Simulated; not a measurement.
# YHg: a short molecular-dynamics run

Aim: set YHg (a randomly packed cell, 8 atoms, not relaxed) in motion for 30 steps of 1.5 fs under a Langevin thermostat at 100 K, and see how temperature, energy and positions respond.

All numbers below are computed with an electronic-structure code (DFT PBE, plane waves, PAW, scalar-relativistic, no spin polarisation).

## 1. The structure to begin with

The cell holds 8 atoms (Hg4Y4): a = 6.074 Å, b = 6.189 Å, c = 6.281 Å, α = 105.30°, β = 82.95°, γ = 92.38°.

Coordinates:

```cif
data_structure
_symmetry_space_group_name_H-M 'P 1'
_symmetry_Int_Tables_number 1
_cell_length_a 6.0742
_cell_length_b 6.1887
_cell_length_c 6.2805
_cell_angle_alpha 105.298
_cell_angle_beta 82.950
_cell_angle_gamma 92.385
_cell_volume 226.00
loop_
_atom_site_label
_atom_site_type_symbol
_atom_site_fract_x
_atom_site_fract_y
_atom_site_fract_z
_atom_site_occupancy
Y1 Y 0.92893 0.83252 0.93927 1
Y2 Y 0.41407 0.05197 0.12879 1
Y3 Y 0.49748 0.24444 0.66992 1
Y4 Y 0.02441 0.37751 0.49568 1
Hg1 Hg 0.51514 0.73602 0.66707 1
Hg2 Hg 0.50308 0.59609 0.19794 1
Hg3 Hg 0.17208 0.85167 0.48687 1
Hg4 Hg 0.84916 0.32974 0.99794 1
```

## 2. The run

The input, input.yaml:

```yaml
crystal:
  lattice:
    - [6.065627, -0.321324, -0.037387]
    - [0.046768, 5.949087, -1.704736]
    - [0.813217, 0.054286, 6.227393]
  atoms:
    - { symbol: "Y", position: [0.928931, 0.832517, 0.939273] }
    - { symbol: "Y", position: [0.414066, 0.051967, 0.128792] }
    - { symbol: "Y", position: [0.497483, 0.244436, 0.669922] }
    - { symbol: "Y", position: [0.024406, 0.377507, 0.495676] }
    - { symbol: Hg, position: [0.515143, 0.736018, 0.667075] }
    - { symbol: Hg, position: [0.50308, 0.596092, 0.197944] }
    - { symbol: Hg, position: [0.172085, 0.851672, 0.486873] }
    - { symbol: Hg, position: [0.849159, 0.329742, 0.997937] }
kpoints:
  mp_grid: { grid: [3, 3, 3] }
magnetization:
  spin_polarized: false
scf:
  occupations: { method: gaussian, width: 0.1 }
hamiltonian:
  pseudopotentials: { kind: paw }
  xc: pbe
basis:
  ecutwfc: 420
md:
  timestep: 1.5
  n_steps: 30
  ensemble: nvt_langevin
  temperature: 100.0
  initial_velocities: maxwell_boltzmann
  seed: 807553
```

On the command line:

```console
$ dft run input.yaml --threads 2 --pin off --max-ram 2560MiB --backend cpu --events-out ev --progress --plain --runs-dir out
```

Standard output:

```text
Warning: md: disabling space-group detection — thermal motion breaks the input geometry's symmetry, so no spatial operation reduces the k-mesh or symmetrises the density; time reversal is kept, so that k and −k are solved as one point where they differ and the mesh holds both, and exact exchange and, on two spinor components, a DFT+U term hold to it where the run has them: on two components no moment then forms, and a state that bears one, which a typed moment (crystal.atoms[].spin; refused beside efield: under a hybrid functional) reaches, can lie lower, under hf by electronvolts; crystal.symmetry.detect: false (a key that needs symmetry detection or time reversal refuses this as the deck is read) with time_reversal: false beside it drops time reversal too
Warning: RAYON_NUM_THREADS=2 ignored (pool sized by the plan → 2); use --threads N
Engine: dft, aarch64-unknown-linux-gnu
Pseudopotentials: kind: paw
Pseudopotential: Y, paw, valence charge 11, recommended cutoff 420 eV (normal), Y.paw
Pseudopotential: Hg, paw, valence charge 20, recommended cutoff 420 eV (normal), Hg.paw
Functional definition: PBE
  parameter kappa = 0.804
  parameter beta = 0.06672455060314922
  exchange = pbe_x(kappa = kappa, mu = beta*pi^2/3)
  correlation = pbe_c(beta = beta)
Crystal: 8 atoms, lattice volume = 225.996 Å³
Basis set: ecut = 420 eV, 4437 PW (Γ), exchange–correlation on 90×90×90 points (8 copies of the dense FFT grid, shifted against one another)
Bands: 75, of which v1, the nominal top of the filled ones, is band 62 counted from 1 (61 counted from 0)
Symmetry: 1 space group operations
k-points: 14 of 27 (time reversal used)
Non-local potential: Y, projectors of the file, l = 0: 3, l = 1: 2, l = 2: 2, l = 3: 1
Non-local potential: Hg, projectors of the file, l = 0: 3, l = 1: 2, l = 2: 2, l = 3: 1
PAW form: soft (Blöchl's): semilocal exchange-correlation on the pseudo side does not see the compensation charge
PAW one-centre angular grid: Y, 590 points (default); XC on 64 Gauss nodes
PAW one-centre angular grid: Hg, 590 points (default); XC on 64 Gauss nodes
Initial density: superposition of atomic densities (neutral atoms: chi_scale 0, normalization atom), corrected by the library's trained network
Initial wavefunctions: pseudopotential atomic-orbital guess
Functional: x = pbe(κ = 0.804, μ = 0.2195149727645171), c = pbe(β = 0.06672455060314922)
SCF iter   1: F=—  HF=-70648.631940 eV  |F-HF|=—  |Δ(HF+E_count)|=         —  Δρ=3.20e-3  dr2=3.95e-2  ethr=1.77e-3  ⟨swp⟩=5.9  Hψ=3438  notcnv=0
preconditioner: auto → Kerker (q_TF=auto, 2.469 Å⁻¹)  [metal: Δε(μ)=0.056 eV  Ē_g=7.362 eV  σ=0.100 eV  W_gap=0.29  n_scr=62 (ndim 8)  ℏωp=19.1 eV  f_vac=0.000  D(μ)=7.50/eV (n_scr^D=62)]
SCF iter   2: F=—  HF=-70648.634051 eV  |F-HF|=—  |Δ(HF+E_count)|=   2.11e-3  Δρ=1.88e-3  dr2=1.53e-2  ethr=3.19e-5  ⟨swp⟩=2.0  Hψ=1461  notcnv=0
SCF iter   3: F=—  HF=-70648.632492 eV  |F-HF|=—  |Δ(HF+E_count)|=   1.56e-3  Δρ=4.43e-4  dr2=8.89e-4  ethr=1.23e-5  ⟨swp⟩=2.0  Hψ=1090  notcnv=0
SCF iter   4: F=—  HF=-70648.632468 eV  |F-HF|=—  |Δ(HF+E_count)|=   2.31e-5  Δρ=1.74e-4  dr2=9.98e-5  ethr=7.17e-7  ⟨swp⟩=2.4  Hψ=1483  notcnv=0
SCF iter   5: F=—  HF=-70648.632457 eV  |F-HF|=—  |Δ(HF+E_count)|=   1.10e-5  Δρ=5.82e-5  dr2=1.33e-5  ethr=8.05e-8  ⟨swp⟩=3.0  Hψ=1712  notcnv=0
SCF iter   6: F=—  HF=-70648.632473 eV  |F-HF|=—  |Δ(HF+E_count)|=   1.54e-5  Δρ=1.82e-5  dr2=1.46e-6  ethr=1.07e-8  ⟨swp⟩=2.9  Hψ=1747  notcnv=0
SCF iter   7: F=—  HF=-70648.632287 eV  |F-HF|=—  |Δ(HF+E_count)|=   1.85e-4  Δρ=5.72e-6  dr2=1.43e-7  ethr=1.18e-9  ⟨swp⟩=2.2  Hψ=1429  notcnv=0
SCF iter   8: F=—  HF=-70648.632287 eV  |F-HF|=—  |Δ(HF+E_count)|=   1.25e-8  Δρ=2.10e-6  dr2=2.33e-8  ethr=1.15e-10  ⟨swp⟩=2.1  Hψ=1155  notcnv=0
SCF iter   9: F=-70648.632287 eV  HF=-70648.632287 eV  |F-HF|=1.11e-9  |Δ(HF+E_count)|=   1.00e-9  Δρ=7.79e-7  dr2=3.14e-9  ethr=6.45e-12  ⟨swp⟩=4.0  Hψ=3131  notcnv=0
SCF 1 converged in 9 iterations: F = -70648.632287 eV  dr2 = 3.14e-9
md step     0: t =     0.00 fs  T =    87.5 K  F+E_penalty+E_count = -70648.63228738 eV  E_kin = 0.090482 eV  (9 SCF iters)
[... 11 lines left out ...]
md step     1: t =     1.50 fs  T =   103.0 K  F+E_penalty+E_count = -70648.63697813 eV  E_kin = 0.106491 eV  (6 SCF iters)
[... 9 lines left out ...]
md step     2: t =     3.00 fs  T =   113.1 K  F+E_penalty+E_count = -70648.64308617 eV  E_kin = 0.116905 eV  (6 SCF iters)
[... 1 line left out ...]
md step     3: t =     4.50 fs  T =   119.7 K  F+E_penalty+E_count = -70648.65096879 eV  E_kin = 0.123812 eV  (6 SCF iters)
md step     4: t =     6.00 fs  T =   131.0 K  F+E_penalty+E_count = -70648.66099733 eV  E_kin = 0.135500 eV  (6 SCF iters)
md step     5: t =     7.50 fs  T =   149.4 K  F+E_penalty+E_count = -70648.67223274 eV  E_kin = 0.154471 eV  (4 SCF iters)
md step     6: t =     9.00 fs  T =   148.3 K  F+E_penalty+E_count = -70648.68393297 eV  E_kin = 0.153365 eV  (4 SCF iters)
md step     7: t =    10.50 fs  T =   159.6 K  F+E_penalty+E_count = -70648.69633092 eV  E_kin = 0.165085 eV  (4 SCF iters)
md step     8: t =    12.00 fs  T =   172.1 K  F+E_penalty+E_count = -70648.70985474 eV  E_kin = 0.177915 eV  (4 SCF iters)
md step     9: t =    13.50 fs  T =   187.8 K  F+E_penalty+E_count = -70648.72457199 eV  E_kin = 0.194160 eV  (4 SCF iters)
md step    10: t =    15.00 fs  T =   200.3 K  F+E_penalty+E_count = -70648.74059867 eV  E_kin = 0.207160 eV  (6 SCF iters)
md step    11: t =    16.50 fs  T =   213.4 K  F+E_penalty+E_count = -70648.75807440 eV  E_kin = 0.220711 eV  (4 SCF iters)
md step    12: t =    18.00 fs  T =   239.1 K  F+E_penalty+E_count = -70648.77691809 eV  E_kin = 0.247203 eV  (4 SCF iters)
md step    13: t =    19.50 fs  T =   240.2 K  F+E_penalty+E_count = -70648.79624248 eV  E_kin = 0.248411 eV  (4 SCF iters)
md step    14: t =    21.00 fs  T =   261.0 K  F+E_penalty+E_count = -70648.81585936 eV  E_kin = 0.269887 eV  (3 SCF iters)
md step    15: t =    22.50 fs  T =   282.4 K  F+E_penalty+E_count = -70648.83637607 eV  E_kin = 0.292054 eV  (4 SCF iters)
md step    16: t =    24.00 fs  T =   293.1 K  F+E_penalty+E_count = -70648.85742463 eV  E_kin = 0.303083 eV  (4 SCF iters)
md step    17: t =    25.50 fs  T =   317.4 K  F+E_penalty+E_count = -70648.87877273 eV  E_kin = 0.328171 eV  (4 SCF iters)
md step    18: t =    27.00 fs  T =   330.1 K  F+E_penalty+E_count = -70648.90072137 eV  E_kin = 0.341343 eV  (4 SCF iters)
md step    19: t =    28.50 fs  T =   329.6 K  F+E_penalty+E_count = -70648.92272773 eV  E_kin = 0.340856 eV  (4 SCF iters)
md step    20: t =    30.00 fs  T =   354.7 K  F+E_penalty+E_count = -70648.94436786 eV  E_kin = 0.366796 eV  (6 SCF iters)
md step    21: t =    31.50 fs  T =   361.7 K  F+E_penalty+E_count = -70648.96584963 eV  E_kin = 0.374003 eV  (4 SCF iters)
md step    22: t =    33.00 fs  T =   364.5 K  F+E_penalty+E_count = -70648.98737579 eV  E_kin = 0.376897 eV  (4 SCF iters)
md step    23: t =    34.50 fs  T =   371.9 K  F+E_penalty+E_count = -70649.00865480 eV  E_kin = 0.384596 eV  (4 SCF iters)
md step    24: t =    36.00 fs  T =   397.7 K  F+E_penalty+E_count = -70649.03029134 eV  E_kin = 0.411203 eV  (4 SCF iters)
md step    25: t =    37.50 fs  T =   414.7 K  F+E_penalty+E_count = -70649.05241123 eV  E_kin = 0.428835 eV  (4 SCF iters)
md step    26: t =    39.00 fs  T =   452.2 K  F+E_penalty+E_count = -70649.07440454 eV  E_kin = 0.467614 eV  (4 SCF iters)
md step    27: t =    40.50 fs  T =   457.7 K  F+E_penalty+E_count = -70649.09651294 eV  E_kin = 0.473343 eV  (4 SCF iters)
md step    28: t =    42.00 fs  T =   469.5 K  F+E_penalty+E_count = -70649.11856478 eV  E_kin = 0.485484 eV  (4 SCF iters)
md step    29: t =    43.50 fs  T =   482.2 K  F+E_penalty+E_count = -70649.14038040 eV  E_kin = 0.498665 eV  (4 SCF iters)
[... 10 lines left out ...]
md step    30: t =    45.00 fs  T =   501.4 K  F+E_penalty+E_count = -70649.16193169 eV  E_kin = 0.518506 eV  (7 SCF iters)
SCF converged after 7 iterations
Free energy (F): -70649.161932 eV
Harris-Foulkes:  -70649.161932 eV  (|F-HF|=2.04e-10)
Internal energy: -70649.122065 eV  (E = F + TS)
E sigma→0 (E₀):  -70649.141998 eV
Entropy (-TS):   -0.039867 eV (-4.983 meV/atom)
Fermi energy:    11.847552 eV
--- Per-component energies (eV) ---
  E_band       = -2225.968161
  E_kinetic    = 3637.191481
  E_local      = -15428.797232  (includes V_loc(G=0)·N_el)
  E_nonlocal   = 480.121180
  E_hartree    = 6454.380860
  E_xc         = -1579.128556
  E_vxc        = -1851.151739  (∫ρ·V_xc dr)
  E_paw        = -51074.101321  (= ΣΔE_a)
  E_vpaw       = -1972.095977  (= ΣTr[D̂ρ^β])
  E_aug_tail   = 0.003709  (compensation charges beyond the density's cutoff)
  E_ewald      = -13138.792184
  E_smearing   = -0.039867  (= −TS)
  E_closure    = -0.000000  (closes the sum)
  Σ components = -70649.161932   (vs F -70649.161932, Δ=0.00e0)
--- Forces (eV/Å), atoms counted from 1 ---
  atom   1  Y     -0.05895876     0.02751811     0.38759191
  atom   2  Y      0.27348770     0.29179860     0.11764657
  atom   3  Y     -0.27553199     0.33305625     0.09863899
  atom   4  Y     -0.17026625    -0.08044863    -0.55564988
  atom   5  Hg     0.45703582    -0.23812563     0.38073497
  atom   6  Hg    -0.33602739    -0.09730146    -0.18304490
  atom   7  Hg    -1.15565713     0.59502100     0.03778846
  atom   8  Hg     1.26590847    -0.83150005    -0.28371324
  max |Σ_I F_I| component: 1.82e-5 eV/Å
--- MD trajectory: 30 steps, t = 0.0 → 45.0 fs ---
  final state: T = 501.4 K   F+E_penalty+E_count = -70649.16193169 eV   E_kin = 0.518506 eV
```

It took 4.4 min on 2 threads of an Arm CPU, shared host; peak memory 0.68 GiB.

## 3. Frames and traces

One step in 2; energies are changes from step 0; msd is the mean square displacement from the start, the centre of mass held:

```
time (fs)  T (K)  potential energy change (meV/atom)  msd Y (Å²)  msd Hg (Å²)
      0.0     88                                 0.0       0.000        0.000
      3.0    113                                -1.3       0.000        0.000
      6.0    131                                -3.6       0.000        0.000
      9.0    148                                -6.5       0.000        0.000
     12.0    172                                -9.7       0.001        0.000
     15.0    200                               -13.5       0.001        0.000
     18.0    239                               -18.1       0.001        0.001
     21.0    261                               -22.9       0.002        0.001
     24.0    293                               -28.1       0.003        0.001
     27.0    330                               -33.6       0.004        0.002
     30.0    355                               -39.0       0.005        0.002
     33.0    364                               -44.4       0.006        0.003
     36.0    398                               -49.8       0.007        0.003
     39.0    452                               -55.3       0.009        0.004
     42.0    469                               -60.8       0.010        0.005
     45.0    501                               -66.2       0.012        0.007
```

time (fs), T (K) and a bar:
```
      0.0         88 
      1.5        103 #
      4.5        120 ##
      6.0        131 ###
      7.5        149 ####
     10.5        160 #####
     12.0        172 ######
     13.5        188 #######
     15.0        200 ########
     18.0        239 ###########
     19.5        240 ###########
     21.0        261 #############
     24.0        293 ###############
     25.5        317 #################
     27.0        330 ##################
     30.0        355 ###################
     31.5        362 ####################
     33.0        364 ####################
     34.5        372 #####################
     37.5        415 ########################
     39.0        452 ##########################
     40.5        458 ###########################
     43.5        482 #############################
     45.0        501 ##############################
```

Pair distribution over the second half of the run:

```
r (Å)  g Hg–Hg
 0.68     0.00
 0.84     0.00
 1.00     0.00
 1.16     0.00
 1.32     0.00
 1.48     0.00
 1.64     0.00
 1.80     0.00
 1.96     0.00
 2.12     0.00
 2.28     0.00
 2.44     0.00
 2.60     0.16
 2.76     6.08
 2.92     4.19
```

## 4. Positions and forces

Positions (Å) and forces (eV/Å):

```xyz
8
Lattice="6.066 -0.321 -0.037 0.047 5.949 -1.705 0.813 0.054 6.227" Properties=species:S:1:pos:R:3:forces:R:3 pbc="T T T" time_fs=6.0 T=131 dE=-0.0287
Y     6.437    4.693    4.392   -0.321   -0.089    0.391
Y     2.622    0.188    0.695    0.267    0.599   -0.199
Y     3.573    1.333    3.748    0.112    0.377    0.445
Y     0.561    2.258    2.445   -0.313   -0.426   -0.531
Hg    3.700    4.252    2.886    1.217   -0.452    1.000
Hg    3.242    3.395    0.199   -0.362   -0.303   -0.401
Hg    1.480    5.042    1.564   -1.921    1.201   -0.325
Hg    5.980    1.741    5.619    1.321   -0.907   -0.380
8
Lattice="6.066 -0.321 -0.037 0.047 5.949 -1.705 0.813 0.054 6.227" Properties=species:S:1:pos:R:3:forces:R:3 pbc="T T T" time_fs=12.0 T=172 dE=-0.0776
Y     6.435    4.680    4.389   -0.288   -0.058    0.386
Y     2.627    0.198    0.691    0.261    0.575   -0.151
Y     3.573    1.336    3.760    0.068    0.386    0.403
Y     0.554    2.248    2.446   -0.284   -0.389   -0.555
Hg    3.700    4.254    2.893    1.136   -0.444    0.936
Hg    3.244    3.394    0.199   -0.356   -0.283   -0.382
Hg    1.479    5.048    1.552   -1.867    1.129   -0.271
Hg    5.984    1.737    5.616    1.330   -0.915   -0.366
8
Lattice="6.066 -0.321 -0.037 0.047 5.949 -1.705 0.813 0.054 6.227" Properties=species:S:1:pos:R:3:forces:R:3 pbc="T T T" time_fs=16.5 T=213 dE=-0.1258
Y     6.434    4.671    4.386   -0.257   -0.043    0.385
Y     2.631    0.206    0.689    0.257    0.544   -0.121
Y     3.572    1.339    3.771    0.035    0.386    0.372
Y     0.550    2.239    2.446   -0.270   -0.353   -0.570
Hg    3.702    4.253    2.898    1.057   -0.425    0.877
Hg    3.245    3.393    0.200   -0.355   -0.261   -0.363
Hg    1.475    5.053    1.543   -1.800    1.063   -0.225
Hg    5.988    1.733    5.613    1.333   -0.911   -0.355
8
Lattice="6.066 -0.321 -0.037 0.047 5.949 -1.705 0.813 0.054 6.227" Properties=species:S:1:pos:R:3:forces:R:3 pbc="T T T" time_fs=22.5 T=282 dE=-0.2041
Y     6.430    4.661    4.382   -0.208   -0.030    0.389
Y     2.638    0.221    0.685    0.247    0.493   -0.059
Y     3.569    1.342    3.788   -0.012    0.386    0.320
Y     0.543    2.228    2.443   -0.255   -0.310   -0.583
Hg    3.708    4.251    2.906    0.926   -0.392    0.774
Hg    3.247    3.392    0.199   -0.355   -0.223   -0.331
Hg    1.466    5.061    1.532   -1.675    0.971   -0.167
Hg    5.997    1.727    5.610    1.331   -0.895   -0.343
8
Lattice="6.066 -0.321 -0.037 0.047 5.949 -1.705 0.813 0.054 6.227" Properties=species:S:1:pos:R:3:forces:R:3 pbc="T T T" time_fs=28.5 T=330 dE=-0.2904
Y     6.428    4.650    4.381   -0.162   -0.014    0.392
Y     2.641    0.235    0.681    0.248    0.447    0.007
Y     3.567    1.346    3.807   -0.077    0.378    0.259
Y     0.533    2.217    2.438   -0.228   -0.263   -0.588
Hg    3.715    4.248    2.915    0.782   -0.355    0.653
Hg    3.248    3.393    0.198   -0.354   -0.184   -0.290
Hg    1.453    5.070    1.520   -1.530    0.872   -0.104
Hg    6.007    1.722    5.608    1.321   -0.881   -0.330
8
Lattice="6.066 -0.321 -0.037 0.047 5.949 -1.705 0.813 0.054 6.227" Properties=species:S:1:pos:R:3:forces:R:3 pbc="T T T" time_fs=33.0 T=364 dE=-0.3551
Y     6.426    4.639    4.381   -0.130    0.004    0.391
Y     2.644    0.246    0.679    0.250    0.412    0.050
Y     3.568    1.350    3.822   -0.133    0.368    0.211
Y     0.525    2.209    2.433   -0.205   -0.223   -0.588
Hg    3.719    4.246    2.922    0.683   -0.326    0.570
Hg    3.247    3.393    0.197   -0.351   -0.159   -0.260
Hg    1.442    5.078    1.511   -1.424    0.799   -0.057
Hg    6.015    1.718    5.607    1.312   -0.874   -0.316
8
Lattice="6.066 -0.321 -0.037 0.047 5.949 -1.705 0.813 0.054 6.227" Properties=species:S:1:pos:R:3:forces:R:3 pbc="T T T" time_fs=39.0 T=452 dE=-0.4421
Y     6.424    4.624    4.384   -0.091    0.021    0.388
Y     2.648    0.262    0.679    0.255    0.351    0.092
Y     3.571    1.355    3.841   -0.209    0.349    0.151
Y     0.515    2.196    2.422   -0.181   -0.161   -0.580
Hg    3.722    4.244    2.930    0.564   -0.281    0.472
Hg    3.245    3.393    0.196   -0.350   -0.120   -0.219
Hg    1.424    5.091    1.501   -1.285    0.699   -0.007
Hg    6.026    1.711    5.604    1.299   -0.858   -0.298
8
Lattice="6.066 -0.321 -0.037 0.047 5.949 -1.705 0.813 0.054 6.227" Properties=species:S:1:pos:R:3:forces:R:3 pbc="T T T" time_fs=45.0 T=501 dE=-0.5296
Y     6.423    4.609    4.385   -0.059    0.028    0.388
Y     2.650    0.278    0.681    0.273    0.292    0.118
Y     3.574    1.361    3.860   -0.276    0.333    0.099
Y     0.505    2.179    2.407   -0.170   -0.080   -0.556
Hg    3.726    4.241    2.938    0.457   -0.238    0.381
Hg    3.242    3.393    0.195   -0.336   -0.097   -0.183
Hg    1.406    5.105    1.492   -1.156    0.595    0.038
Hg    6.040    1.702    5.600    1.266   -0.832   -0.284
```

## 5. Outcome

```
                             quantity                          value
                               length             30 steps of 1.5 fs
     temperature, first and last step                   88 and 501 K
             temperature, second half  mean 386 K, from 282 to 501 K
        potential energy, second half    -46 meV/atom from the start
mean square displacement, second half           Y 0.006, Hg 0.003 Å²
```

What this shows: Against a set 100 K the second half averages 386 K, going from 282 to 501 K over that half; the potential energy of that half lies 46 meV/atom under the start, so the atoms have moved to lower-lying arrangements, and the energy set free heats the cell. Over the second half Y atoms stand 0.1 Å (root mean square) from where they began, and the farthest move is 0.1 Å. Averages from a run of 45 fs with 8 atoms are rough.
